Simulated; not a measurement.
# RaS (zincblende): how the settings move a single-point run

How sensitive is a single-point run of RaS (zincblende) to its settings? A reference run comes first, then four runs with altered input.

Computed with an electronic-structure code (reference: DFT r2SCAN, scalar-relativistic, plane waves, PAW, unless a step's input says otherwise).

2 further runs of the same task are left out: 2 that didn't finish.

**1. The structure to begin with**

Symmetry: F-43m, No. 216, cubic system. The conventional cell has a = 7.244 Å, b = 7.244 Å, c = 7.244 Å, α = 90.00°, β = 90.00°, γ = 90.00°. Around Ra (site symmetry -43m) lie 4 S at 3.14 Å. Around S (site symmetry -43m) lie 4 Ra at 3.14 Å.

As a file:

```
CELL_PARAMETERS angstrom
0.00000 3.62207 3.62207
3.62207 0.00000 3.62207
3.62207 3.62207 0.00000
ATOMIC_POSITIONS crystal
Ra 0.00000 0.00000 0.00000
S 0.25000 0.25000 0.25000
```

**2. Baseline**

The input, input.yaml:

```yaml
crystal:
  lattice:
    - [0.0, 3.6220704757, 3.6220704757]
    - [3.6220704757, 0.0, 3.6220704757]
    - [3.6220704757, 3.6220704757, 0.0]
  atoms:
    - { symbol: Ra, position: [0.0, 0.0, 0.0] }
    - { symbol: S, position: [0.25, 0.25, 0.25] }
basis:
  ecutwfc: 600
  ecutrho_ratio: 5
kpoints:
  mp_grid: { grid: [6, 6, 6] }
hamiltonian:
  xc: r2scan
scf:
  occupations: { method: gaussian, width: 0.05 }
output:
  forces: true
  stress: true
  eigenvalues: true
```

Run with:

```
dft run input.yaml --threads 2 --pin off --max-ram 3072MiB --backend cpu --events-out ev --progress --plain --runs-dir out
```

Excerpt of the output:

```text
[...]
Basis set: ecut = 600 eV, 3143 PW (Γ), exchange–correlation on 192×192×192 points (64 copies of the dense FFT grid, shifted against one another)
[...]
k-points: 16 of 216 (time reversal used)
[...]
SCF iter   1: F=—  HF=-16277.392364 eV  |F-HF|=—  |Δ(HF+E_count)|=         —  Δρ=2.16e-2  dr2=1.00e0  dr2_τ=8.13e-3  ethr=3.10e-3  ⟨swp⟩=7.8  Hψ=1796  notcnv=0
preconditioner: auto → none  [insulator: Δε(μ)=2.602 eV  Ē_g=11.821 eV  σ=0.050 eV  W_gap=1.00  n_scr=14 (ndim 8)  ℏωp=14.3 eV  f_vac=0.008  D(μ)=0.00/eV (n_scr^D=0)  ε∞_Penn≈2.5]
SCF iter   2: F=—  HF=-16277.188142 eV  |F-HF|=—  |Δ(HF+E_count)|=   2.04e-1  Δρ=1.01e-2  dr2=1.32e-1  dr2_τ=2.95e-3  ethr=3.10e-3  ⟨swp⟩=3.0  Hψ=621  notcnv=0
[...]
SCF iter   6: F=—  HF=-16277.218097 eV  |F-HF|=—  |Δ(HF+E_count)|=   6.39e-5  Δρ=2.63e-5  dr2=3.48e-7  dr2_τ=4.88e-8  ethr=1.34e-7  ⟨swp⟩=2.0  Hψ=383  notcnv=0
SCF iter   7: F=-16277.218097 eV  HF=-16277.218097 eV  |F-HF|=8.25e-9  |Δ(HF+E_count)|=   4.46e-7  Δρ=3.77e-6  dr2=5.98e-9  dr2_τ=6.01e-10  ethr=3.85e-10  ⟨swp⟩=8.4  Hψ=1715  notcnv=0
[...]
SCF converged after 7 iterations
Free energy (F): -16277.218097 eV
[...]
E sigma→0 (E₀):  -16277.218097 eV
Fermi energy:    5.257341 eV
[...]
  P = ⅓ Tr σ = 0.0000 GPa (0.000 kbar)
[...]
```

It took 4.8 s on 2 threads of Arm Neoverse V2, shared host; peak memory 0.9 GiB.

**3. Variant: mp_grid.grid [4, 4, 4]**

input.yaml, as its differences from that of step 2:

```diff
@@ -12,3 +12,3 @@
 kpoints:
-  mp_grid: { grid: [6, 6, 6] }
+  mp_grid: { grid: [4, 4, 4] }
 hamiltonian:
@@ -20,2 +20 @@
   stress: true
-  eigenvalues: true
```

Run with:

```
dft run input.yaml --threads 2 --pin off --max-ram 3072MiB --backend cpu --events-out ev --progress --plain --runs-dir out
```

What it wrote (excerpt; [...] marks lines left out):

```text
Warning: RAYON_NUM_THREADS=2 ignored (pool sized by the plan → 2); use --threads N
[...]
Pseudopotentials: kind: paw
Pseudopotential: Ra, paw, valence charge 20, recommended cutoff 540 eV (normal), Ra.paw
Pseudopotential: S, paw, valence charge 6, recommended cutoff 500 eV (meta_gga), S.paw
Functional definition: r2SCAN
[...]
Crystal: 2 atoms, lattice volume = 95.039 Å³
Basis set: ecut = 600 eV, 3143 PW (Γ), exchange–correlation on 192×192×192 points (64 copies of the dense FFT grid, shifted against one another)
Bands: 17, of which v1, the nominal top of the filled ones, is band 13 counted from 1 (12 counted from 0)
Symmetry: 24 space group operations
Space group: F-43m (ITA 216), of the structure as read, at distance tolerance 4.6e-5 Å
k-points: 8 of 64 (time reversal used)
[...]
SCF iter   1: F=—  HF=-16277.392394 eV  |F-HF|=—  |Δ(HF+E_count)|=         —  Δρ=2.16e-2  dr2=1.00e0  dr2_τ=8.14e-3  ethr=3.10e-3  ⟨swp⟩=8.0  Hψ=904  notcnv=0
[...]
SCF iter   7: F=-16277.218168 eV  HF=-16277.218168 eV  |F-HF|=6.61e-9  |Δ(HF+E_count)|=   4.38e-7  Δρ=3.53e-6  dr2=6.03e-9  dr2_τ=5.46e-10  ethr=3.85e-10  ⟨swp⟩=5.4  Hψ=549  notcnv=0
[...]
SCF converged after 7 iterations
Free energy (F): -16277.218168 eV
[...]
E sigma→0 (E₀):  -16277.218168 eV
Fermi energy:    5.257215 eV
[...]
--- Forces (eV/Å), atoms counted from 1 ---
  atom   1  Ra     0.00000000    -0.00000000    -0.00000000
  atom   2  S     -0.00000000     0.00000000     0.00000000
[...]
--- Stress (GPa, compression-positive) ---
       -0.003067       0.000000      -0.000000
        0.000000      -0.003067       0.000000
       -0.000000       0.000000      -0.003067
  P = ⅓ Tr σ = -0.0031 GPa (-0.031 kbar)
```

Run time: 3.1 s. Hardware: 2 threads of Arm Neoverse V2, shared host; peak memory 0.88 GiB.

Changing the k-point mesh hardly moves the energy: 0.0 meV/atom. Cost: 3.1 s against 4.8 s.

**4. Changing settings: mp_grid.grid [8, 8, 8], preconditioner none**

input.yaml, as its differences from that of step 2:

```diff
@@ -12,3 +12,3 @@
 kpoints:
-  mp_grid: { grid: [6, 6, 6] }
+  mp_grid: { grid: [8, 8, 8] }
 hamiltonian:
@@ -17,2 +17,3 @@
   occupations: { method: gaussian, width: 0.05 }
+  mixing: { preconditioner: none }
 output:
@@ -20,2 +21 @@
   stress: true
-  eigenvalues: true
```

Run with:

```
dft run input.yaml --threads 2 --pin off --max-ram 3072MiB --backend cpu --events-out ev --progress --plain --runs-dir out
```

What it wrote (excerpt; [...] marks lines left out):

```text
Warning: RAYON_NUM_THREADS=2 ignored (pool sized by the plan → 2); use --threads N
[...]
Pseudopotentials: kind: paw
Pseudopotential: Ra, paw, valence charge 20, recommended cutoff 540 eV (normal), Ra.paw
Pseudopotential: S, paw, valence charge 6, recommended cutoff 500 eV (meta_gga), S.paw
Functional definition: r2SCAN
[...]
Crystal: 2 atoms, lattice volume = 95.039 Å³
Basis set: ecut = 600 eV, 3143 PW (Γ), exchange–correlation on 192×192×192 points (64 copies of the dense FFT grid, shifted against one another)
Bands: 17, of which v1, the nominal top of the filled ones, is band 13 counted from 1 (12 counted from 0)
Symmetry: 24 space group operations
Space group: F-43m (ITA 216), of the structure as read, at distance tolerance 4.6e-5 Å
k-points: 29 of 512 (time reversal used)
[...]
SCF iter   1: F=—  HF=-16277.392346 eV  |F-HF|=—  |Δ(HF+E_count)|=         —  Δρ=2.16e-2  dr2=1.00e0  dr2_τ=8.12e-3  ethr=3.10e-3  ⟨swp⟩=8.0  Hψ=3279  notcnv=0
[...]
SCF iter   7: F=-16277.218094 eV  HF=-16277.218094 eV  |F-HF|=7.90e-9  |Δ(HF+E_count)|=   4.40e-7  Δρ=3.51e-6  dr2=5.44e-9  dr2_τ=5.23e-10  ethr=3.85e-10  ⟨swp⟩=5.6  Hψ=1998  notcnv=0
[...]
SCF converged after 7 iterations
Free energy (F): -16277.218094 eV
[...]
E sigma→0 (E₀):  -16277.218094 eV
Fermi energy:    5.257484 eV
[...]
--- Forces (eV/Å), atoms counted from 1 ---
  atom   1  Ra     0.00000000    -0.00000000     0.00000000
  atom   2  S     -0.00000000     0.00000000     0.00000000
[...]
--- Stress (GPa, compression-positive) ---
        0.000047       0.000000      -0.000000
        0.000000       0.000047       0.000000
       -0.000000       0.000000       0.000047
  P = ⅓ Tr σ = 0.0000 GPa (0.000 kbar)
```

It took 6.5 s on 2 threads of Arm Neoverse V2, shared host; peak memory 0.91 GiB.

Changing the k-point mesh and mixing leaves the energy as it was (0.0 meV/atom).

**5. Changed: xc rpbe**

input.yaml, as its differences from that of step 2:

```diff
@@ -14,3 +14,3 @@
 hamiltonian:
-  xc: r2scan
+  xc: rpbe
 scf:
@@ -20,2 +20 @@
   stress: true
-  eigenvalues: true
```

Run with:

```
dft run input.yaml --threads 2 --pin off --max-ram 3072MiB --backend cpu --events-out ev --progress --plain --runs-dir out
```

What it wrote (excerpt; [...] marks lines left out):

```text
Warning: RAYON_NUM_THREADS=2 ignored (pool sized by the plan → 2); use --threads N
[...]
Pseudopotentials: kind: paw
Pseudopotential: Ra, paw, valence charge 20, recommended cutoff 540 eV (normal), Ra.paw
Pseudopotential: S, paw, valence charge 6, recommended cutoff 420 eV (normal), S.paw
Functional definition: RPBE
[...]
Crystal: 2 atoms, lattice volume = 95.039 Å³
Basis set: ecut = 600 eV, 3143 PW (Γ), exchange–correlation on 96×96×96 points (8 copies of the dense FFT grid, shifted against one another)
Bands: 17, of which v1, the nominal top of the filled ones, is band 13 counted from 1 (12 counted from 0)
Symmetry: 24 space group operations
Space group: F-43m (ITA 216), of the structure as read, at distance tolerance 4.6e-5 Å
k-points: 16 of 216 (time reversal used)
[...]
SCF iter   1: F=—  HF=-16285.234605 eV  |F-HF|=—  |Δ(HF+E_count)|=         —  Δρ=2.27e-2  dr2=1.13e0  ethr=3.10e-3  ⟨swp⟩=7.6  Hψ=1782  notcnv=0
[...]
SCF iter   7: F=-16284.976894 eV  HF=-16284.976893 eV  |F-HF|=2.31e-7  |Δ(HF+E_count)|=   1.27e-5  Δρ=6.02e-6  dr2=5.26e-8  ethr=3.85e-10  ⟨swp⟩=4.9  Hψ=1402  notcnv=0
[...]
SCF converged after 7 iterations
Free energy (F): -16284.976894 eV
[...]
E sigma→0 (E₀):  -16284.976894 eV
Fermi energy:    5.608018 eV
[...]
--- Forces (eV/Å), atoms counted from 1 ---
  atom   1  Ra     0.00000000     0.00000000     0.00000000
  atom   2  S     -0.00000000     0.00000000     0.00000000
[...]
--- Stress (GPa, compression-positive) ---
        0.888521       0.000000      -0.000000
        0.000000       0.888521       0.000000
       -0.000000       0.000000       0.888521
  P = ⅓ Tr σ = 0.8885 GPa (8.885 kbar)
```

It took 2.2 s on 2 threads of Arm Neoverse V2, shared host; peak memory 0.49 GiB.

A change of functional puts the total energy on another scale; the pressure goes from 0.0 to 0.9 GPa and the gap on the mesh goes from 2.48 to 2.44 eV. At this fixed cell a higher pressure means that this functional prefers a larger volume than the reference. Cost: 2.2 s against 4.8 s.

**6. Changing settings: ecutwfc 400 eV, chi_scale 0.1**

input.yaml, as its differences from that of step 2:

```diff
@@ -9,3 +9,3 @@
 basis:
-  ecutwfc: 600
+  ecutwfc: "400 eV"
   ecutrho_ratio: 5
@@ -17,2 +17,3 @@
   occupations: { method: gaussian, width: 0.05 }
+  initial_density: { chi_scale: 0.1 }
 output:
@@ -20,2 +21 @@
   stress: true
-  eigenvalues: true
```

Run with:

```
dft run input.yaml --threads 2 --pin off --max-ram 3072MiB --backend cpu --events-out ev --progress --plain --runs-dir out
```

What it wrote (excerpt; [...] marks lines left out):

```text
Warning: basis.ecutwfc = 400 eV is below the records' recommended 540 eV, and the density's cutoff is lower with it unless basis.ecutrho_ratio is high enough to keep the records' density cutoff: compare with a run at a higher cutoff
Warning: basis.ecutrho_ratio = 5 (ecutrho = 2000 eV) is below the records' recommended 2700 eV
Warning: RAYON_NUM_THREADS=2 ignored (pool sized by the plan → 2); use --threads N
[...]
Pseudopotentials: kind: paw
Pseudopotential: Ra, paw, valence charge 20, recommended cutoff 540 eV (normal), Ra.paw
Pseudopotential: S, paw, valence charge 6, recommended cutoff 500 eV (meta_gga), S.paw
Functional definition: r2SCAN
[...]
Crystal: 2 atoms, lattice volume = 95.039 Å³
Basis set: ecut = 400 eV, 1759 PW (Γ), exchange–correlation on 160×160×160 points (64 copies of the dense FFT grid, shifted against one another)
Bands: 17, of which v1, the nominal top of the filled ones, is band 13 counted from 1 (12 counted from 0)
Symmetry: 24 space group operations
Space group: F-43m (ITA 216), of the structure as read, at distance tolerance 4.6e-5 Å
k-points: 16 of 216 (time reversal used)
[...]
SCF iter   1: F=—  HF=-16277.366892 eV  |F-HF|=—  |Δ(HF+E_count)|=         —  Δρ=2.14e-2  dr2=1.00e0  dr2_τ=8.37e-3  ethr=3.10e-3  ⟨swp⟩=7.3  Hψ=1698  notcnv=0
[...]
SCF iter   7: F=-16277.203102 eV  HF=-16277.203102 eV  |F-HF|=5.44e-9  |Δ(HF+E_count)|=   4.87e-7  Δρ=3.20e-6  dr2=4.36e-9  dr2_τ=5.64e-10  ethr=3.85e-10  ⟨swp⟩=5.1  Hψ=1086  notcnv=0
[...]
SCF converged after 7 iterations
Free energy (F): -16277.203102 eV
[...]
E sigma→0 (E₀):  -16277.203102 eV
Fermi energy:    5.256947 eV
[...]
--- Forces (eV/Å), atoms counted from 1 ---
  atom   1  Ra     0.00000000     0.00000000    -0.00000000
  atom   2  S     -0.00000000     0.00000000    -0.00000000
[...]
--- Stress (GPa, compression-positive) ---
       -0.003621       0.000000      -0.000000
       -0.000000      -0.003621       0.000000
       -0.000000       0.000000      -0.003621
  P = ⅓ Tr σ = -0.0036 GPa (-0.036 kbar)
```

Run time: 3.1 s. Hardware: 2 threads of Arm Neoverse V2, shared host; peak memory 0.63 GiB.

Changing the cutoff and start moves the energy by +7.5 meV/atom. The lower cutoff gives the higher energy: the smaller basis describes the state less well. The log warns that the cutoff is under what these potentials recommend, so the shift is basis error. Cost: 3.1 s against 4.8 s.

**7. All runs together**

| run | ending | energy change | pressure (GPa) | gap (eV) | force (eV/Å) | cycles | time |
| --- | --- | --- | --- | --- | --- | --- | --- |
| reference | converged | 0 | 0.0 | 2.48 | 0.00 | 7 | 4.8 s |
| 1: mp_grid.grid [4, 4, 4] | converged | 0.0 meV/atom | 0.0 | 2.48 | 0.00 | 7 | 3.1 s |
| 2: mp_grid.grid [8, 8, 8], preconditioner none | converged | 0.0 meV/atom | 0.0 | 2.48 | 0.00 | 7 | 6.5 s |
| 3: xc rpbe | converged | not comparable | 0.9 | 2.44 | 0.00 | 7 | 2.2 s |
| 4: ecutwfc 400 eV, chi_scale 0.1 | converged | +7.5 meV/atom | 0.0 | 2.48 | 0.00 | 7 | 3.1 s |

Residual by cycle in the longest SCF loop of each run; runs are numbered as in the table. The quantity is the density residual dr2, in eV.

| cycle | reference | run 1 | run 2 | run 3 | run 4 |
| --- | --- | --- | --- | --- | --- |
| 1 | 1 | 1 | 1 | 1.13 | 1 |
| 2 | 0.132 | 0.132 | 0.132 | 0.139 | 0.133 |
| 3 | 0.0111 | 0.0113 | 0.011 | 0.00868 | 0.0115 |
| 4 | 0.0018 | 0.00181 | 0.00181 | 0.0018 | 0.00181 |
| 5 | 3.5e-5 | 3.5e-5 | 3.5e-5 | 8.6e-5 | 3.4e-5 |
| 6 | 3.5e-7 | 3.5e-7 | 3.1e-7 | 2.3e-6 | 3.4e-7 |
| 7 | 6.0e-9 | 6.0e-9 | 5.4e-9 | 5.3e-8 | 4.4e-9 |

**Reading.** Of the converged runs whose energies compare with the reference's, «ecutwfc 400 eV, chi_scale 0.1» moves the energy most (+7.5 meV/atom). Run 4 ran under the cutoff that the potentials recommend, as the log warns, so basis error is mixed into its values. Of the variants the dearest is «mp_grid.grid [8, 8, 8], preconditioner none» (6.5 s), the cheapest «xc rpbe» (2.2 s), on a shared host. The gap of the reference lacks spin-orbit coupling, though the cell holds Ra.

The gaps are Kohn-Sham values of a semilocal functional, not quasiparticle or optical gaps. Such gaps usually fall short of the measured ones.
